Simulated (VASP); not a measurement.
Set up this calculation in VASP 6.6.1, as the native input.

```
Task                   : single point
Functional             : r2SCAN
Potentials or basis    : VASP PAW PBE potentials, release 64 (B, N)
Cutoff                 : 520 eV
k mesh                 : 12 × 12 × 1
Occupations            : gaussian, width 0.02 eV
Spin                   : no spin polarisation
Dipole correction      : yes
Further INCAR settings : ALGO = Normal; EDIFF = 1e-07; NBANDS = 11
```

The system is BN, a slab with vacuum.

```
CELL_PARAMETERS angstrom
2.36100 0.00000 0.00000
-1.18050 2.04469 0.00000
0.00000 0.00000 28.00000
ATOMIC_POSITIONS crystal
B 0.33333 0.66667 0.51530
N 0.66667 0.33333 0.48470
```

The cell was built by a generator and needn't be a form met in nature.

The input as run:

POSCAR

```
BN
1.0
    2.3610000000      0.0000000000      0.0000000000
   -1.1805000000      2.0446859783      0.0000000000
    0.0000000000      0.0000000000     28.0000000000
B N
1 1
Direct
    0.3333333333      0.6666666667      0.5153035714
    0.6666666667      0.3333333333      0.4846964286
```

INCAR.step1

```
SYSTEM = BN
PREC = Accurate
ENCUT = 520
ISMEAR = 0
SIGMA = 0.02
LREAL = .FALSE.
LASPH = .TRUE.
NELM = 80
LDIPOL = .TRUE.
IDIPOL = 3
DIPOL = 0.5 0.5 0.500
NBANDS = 11
GGA = PE
ALGO = Normal
EDIFF = 1E-4
LWAVE = .TRUE.
LCHARG = .FALSE.
```

INCAR.step2

```
SYSTEM = BN
PREC = Accurate
ENCUT = 520
EDIFF = 1E-7
ISMEAR = 0
SIGMA = 0.02
LREAL = .FALSE.
LASPH = .TRUE.
NELM = 80
ALGO = Normal
ISIF = 2
LWAVE = .FALSE.
LCHARG = .FALSE.
LDIPOL = .TRUE.
IDIPOL = 3
DIPOL = 0.5 0.5 0.500
METAGGA = R2SCAN
LMIXTAU = .TRUE.
NBANDS = 11
ISTART = 1
```

KPOINTS

```
regular mesh
0
G
  12 12 1
  0 0 0
```

Potentials or basis: VASP PAW PBE potentials, release 64 (B, N).

Launch:

```console
$ cat potpaw_PBE.64/B/POTCAR potpaw_PBE.64/N/POTCAR > POTCAR
$ cp INCAR.step1 INCAR
$ mpirun -np 1 vasp_std > vasp.out
$ cp INCAR.step2 INCAR
$ mpirun -np 1 vasp_std > vasp.out
```

Results of the run:

```
Largest force          : 8.048 eV/Å
Band gap on the k mesh : none (metal or under the smearing width)
```

Caveat: the PAW data sets were made with another functional, which shifts forces and pressure a little.

It took 4.6 min on 1 thread of Intel(R) Xeon(R) Platinum 8175M CPU @ 2.50GHz (Skylake/Cascade Lake), with other jobs on the host, peak memory 0.27 GiB.
